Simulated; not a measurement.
WO3 with arsenic replacing W — gradients around a point defect

Defect: arsenic replacing W, cell charge -1, 32 atoms; a cell of WO3 (space group Pbcn) built from a computed structure from the Materials Project (it need not be an observed phase), with the ions relaxed around the defect (PBE).

```xyz
32
Lattice="7.3661 0.0000 0.0000 0.0000 7.7473 0.0000 0.0000 0.0000 7.5758" Properties=species:S:1:pos:R:3 pbc="T T T"
As    5.5116    6.0180    0.1436
W     5.5212    2.0493    0.1940
W     1.8349    1.7436    7.3587
W     1.8411    6.0951    3.6580
W     5.5739    1.7136    3.9555
W     5.5217    5.5873    3.8918
W     1.8313    5.6029    7.4456
W     1.8948    2.1924    3.5900
O     5.3611    5.7601    5.7252
O     3.7167    5.6313    0.1854
O     2.1674    1.8471    1.8465
O     5.7128    5.8090    1.9233
O     5.3291    0.0023    0.0582
O     7.3188    5.9481    7.4082
O     0.0217    1.7440    0.3395
O     5.8309    1.8689    5.7274
O     0.0079    6.1256    3.9807
O     3.6813    2.2628    4.0964
O     1.6711    3.8415    7.6894
O     7.3770    1.6499    3.4878
O     3.6662    2.0978    7.2538
O     1.5555    3.9305    3.5438
O     5.1975    1.9678    1.9752
O     2.1483    0.0776    3.9085
O     3.6589    5.5262    3.6248
O     5.2292    7.7226    3.8548
O     1.4940    2.0697    5.6170
O     1.9930    7.7196    7.3325
O     5.6823    3.8253    0.0633
O     1.9928    5.6340    5.6354
O     5.8218    3.8313    3.8447
O     1.6920    6.0611    1.8538
```

Atoms are numbered from 1 in the order listed; like atoms form one site, named after its first atom.

The defect sits at fractional position (0.7482, 0.7768, 0.0189).

All values are calculated (DFT, r2SCAN, plane waves and PAW, scalar-relativistic, 500 eV cutoff, Γ-centred 3×3×3 k-points, Fermi–Dirac smearing 0.01 eV, cell charge -1), not measured.

C_Q = eQV_zz/h, which is 24.18 MHz for Q = 1 b and V_zz = 10²¹ V/m²; η = (V_xx − V_yy)/V_zz.

Moments used: Q(75As) = 311.0 mb; Q(17O) = -25.58 mb. A dash for C_Q marks nuclei without such a moment.

(1) List the sites by distance from the defect with their parameters.

## Answers

(1) The run is not spin-polarised.

```csv
site,atoms alike,distance (Å),to the next image (Å),V_zz (10²¹ V/m²),η,C_Q (MHz)
As,1,0.00,7.37,4.20,0.18,31.6
O13,1,1.74,6.02,15.90,0.01,-9.83
O12,1,1.80,5.80,15.30,0.02,-9.46
O14,1,1.84,5.57,13.97,0.05,-8.64
O10,1,1.84,5.58,13.93,0.06,-8.62
O9,1,2.02,5.59,9.77,0.15,-6.04
O29,1,2.20,5.56,4.92,0.21,-3.04
W7,1,3.71,3.72,6.83,0.80,–
W6,1,3.77,3.85,-12.93,0.95,–
W2,1,3.78,3.97,-7.90,0.87,–
O28,1,3.93,4.22,2.75,0.45,-1.70
O32,1,3.94,4.19,3.98,0.09,-2.46
O18,1,5.53,5.69,5.41,0.09,-3.35
W8,1,6.29,6.35,14.36,0.59,–
```

The nearest sites are listed, then the nearest (where missing) and the farthest of each element: 14 of 32 sites, with |V_zz| up to 23.1 on the others.

In the pure host the sites of O and W aren't cubic and carry a gradient already, which isn't given here, so their values aren't the defect's effect alone.

The impurity has 5 O at 1.74–2.02 Å; also 1 O at 2.20 Å.

The defect repeats with the cell of 32 atoms, so it feels its images. W7, W6, W2, O28, O32, O18 and W8 lie about as near to a second image as to the first, so V_zz and η there (zeros too) aren't those beside a lone defect. A uniform background compensates the cell's charge. Without spin–orbit coupling the gradients at and beside W can be off by some per cent, at some sites by more. The cell keeps the host's lattice, and with the defect in it the r2SCAN pressure is -6 GPa (in a charged cell this depends on the convention for the mean potential). Where η is near 1 the sign of V_zz means little. At these positions the forces reach 0.5 eV/Å with r2SCAN.

The run behind this (32 atoms in its input) took 7.8 min on one thread of Arm Neoverse V1, with a peak memory of 1.9 GiB. Command: `dft run input.yaml --threads 1 --pin off --max-ram 3072MiB --backend cpu --events-out ev --progress --plain --runs-dir out`. The machine was shared, so the time is rough. The program was a development build.
